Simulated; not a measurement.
Computed with an electronic-structure code, DFT PBE, scalar-relativistic, plane waves, PAW. All cells share a 420 eV cutoff and Γ-centred k meshes spaced at most about 0.3 Å⁻¹ (about 0.25 or finer for metals, 2π included). No spin polarisation.

Each guess is relaxed in cell and atoms at zero pressure, on a coarse mesh first where it starts far from rest and then on a converged one. The steps can't lower the symmetry of the start, but it can rise. Energies are static (0 K, no zero-point motion).

Two unrelaxed guesses for SnPtSe3:

A.

```yaml
crystal:
  lattice:
    - [5.78201, 0.00000, 0.00000]
    - [-2.89101, 5.00737, 0.00000]
    - [0.00000, 0.00000, 5.17900]
  atoms:
    - { symbol: Sn, position: [0.00000, 0.00000, 0.50000] }
    - { symbol: Pt, position: [0.00000, 0.00000, 0.00000] }
    - { symbol: Se, position: [0.50000, 0.00000, 0.00000] }
    - { symbol: Se, position: [0.00000, 0.50000, 0.00000] }
    - { symbol: Se, position: [0.50000, 0.50000, 0.00000] }
```

B.

```yaml
crystal:
  lattice:
    - [6.88124, 0.00000, 0.00000]
    - [-3.44062, 5.95933, 0.00000]
    - [0.00000, 0.00000, 5.76347]
  atoms:
    - { symbol: Sn, position: [0.00000, 0.00000, 0.00000] }
    - { symbol: Sn, position: [0.00000, 0.00000, 0.50000] }
    - { symbol: Pt, position: [0.33333, 0.66667, 0.75000] }
    - { symbol: Pt, position: [0.66667, 0.33333, 0.25000] }
    - { symbol: Se, position: [0.16840, 0.33680, 0.25000] }
    - { symbol: Se, position: [0.83160, 0.16840, 0.75000] }
    - { symbol: Se, position: [0.66320, 0.83160, 0.25000] }
    - { symbol: Se, position: [0.83160, 0.66320, 0.75000] }
    - { symbol: Se, position: [0.16840, 0.83160, 0.25000] }
    - { symbol: Se, position: [0.33680, 0.16840, 0.75000] }
```

Question: Do they relax into the same structure? If not, which is lower?

Answer: No. A ends lower, by 15 meV/atom. A: P6/mmm at 30.0 Å³/atom → P6/mmm at 28.9 Å³/atom; B: P6_3/mmc at 23.6 Å³/atom → P6_3/mmc at 28.4 Å³/atom. Counting Se atoms around Pt and Sn (those within 1.25 times the shortest such distance or 1.15 times the sum of covalent radii; the shortest distance is added where it is long for a bond), the end of A has Sn 12 from 3.8 Å, Pt 6 and the end of B has Sn 6, Pt 6. End of A. Conventional cell: a = 5.686 Å, c = 5.152 Å. Around Sn lie 2 Pt at 2.58 Å; around Pt lie 2 Sn at 2.58 Å and 6 Se at 2.84 Å; Se is surrounded by 4 Se at 2.84 Å and 2 Pt at 2.84 Å. End of B. Conventional cell: a = 5.642 Å, c = 10.290 Å. Sn is surrounded by 6 Se at 3.05 Å; around Pt lie 6 Se at 2.82 Å; Se has 4 Se at 2.80–2.84 Å, 2 Pt at 2.82 Å and 2 Sn at 3.05 Å.

Ends held by symmetry can be saddle points. Neither end is the lowest form computed: that has space group Cmmm (No. 65) and lies 212 meV/atom below the better end. Even the lowest of the cells shown lies +0.32 eV/atom against the elements. For metals, differences of a few meV/atom aren't resolved. These runs have no spin–orbit coupling, which can matter for Pt. Some structure types and database cells were kept out of the candidates from the start, so a known form may be missing.
